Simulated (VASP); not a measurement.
# CdSe: relaxation of the cell

CdSe, F-43m (no. 216), 2 atoms in the cell. PBE; PAW potentials Cd_sv_GW, Se_GW (PBE set).

What the run is for: choice of potentials; Relaxation passes: 2.

## Input

INCAR.step1:
```
ALGO = Normal
EDIFF = 1E-7
EDIFFG = -0.005
EFERMI = MIDGAP
ENCUT = 540
GGA = PE
GGA_COMPAT = False
IBRION = 2
ISIF = 3
ISMEAR = 0
LASPH = True
LCHARG = False
LREAL = False
LWAVE = False
NELM = 120
NELMIN = 4
NSW = 60
PREC = Accurate
SIGMA = 0.03
```

INCAR.step3, as INCAR.step1 but for:
```
- EDIFFG = -0.005
- IBRION = 2
- ISIF = 3
- NELMIN = 4
- NSW = 60
+ ISIF = 2
```

KPOINTS:
```
k-points
0
Gamma
  6 6 6
```

POSCAR.step1:
```
CdSe
1.0
    0.0000000000      3.0702711986      3.0702711986
    3.0702711986      0.0000000000      3.0702711986
    3.0702711986      3.0702711986      0.0000000000
Cd Se
1 1
Direct
    0.0000000000      0.0000000000      0.0000000000
    0.2500000000      0.2500000000      0.2500000000
```

Commands (each step's output is kept before the next begins):
```
cat potpaw_PBE.64/Cd_sv_GW/POTCAR potpaw_PBE.64/Se_GW/POTCAR > POTCAR
cp INCAR.step1 INCAR
cp POSCAR.step1 POSCAR
mpirun -np 1 vasp_std > vasp.out
cp CONTCAR POSCAR
mpirun -np 1 vasp_std > vasp.out
cp CONTCAR POSCAR
cp INCAR.step3 INCAR
mpirun -np 1 vasp_std > vasp.out
```

## Result

- Volume (A^3): 58.457
- Pressure left (GPa): -0.01
- Ionic steps: 5
- SCF steps in all: 71

Ionic steps, the passes one after another, each with its plane waves set up anew:

| Step | Energy (eV) | Volume (A^3/atom) | Pressure (GPa) | SCF steps |
|---|---|---|---|---|
| 1 | -5.55181 | 28.9421 | 0.47 | 14 |
| 2 | -5.55247 | 29.3011 | -0.17 | 12 |
| 3 | -5.55257 | 29.2029 | 0.00 | 9 |
| 4 | -5.55550 | 29.2029 | 0.03 | 14 |
| 5 | -5.55550 | 29.2285 | -0.01 | 8 |

The volume after each pass is 29.2029, 29.2285 A^3/atom.

VASP 6.6.1 took 124 s on 1 core (Intel Xeon Platinum 8488C (Sapphire Rapids)), a shared host.
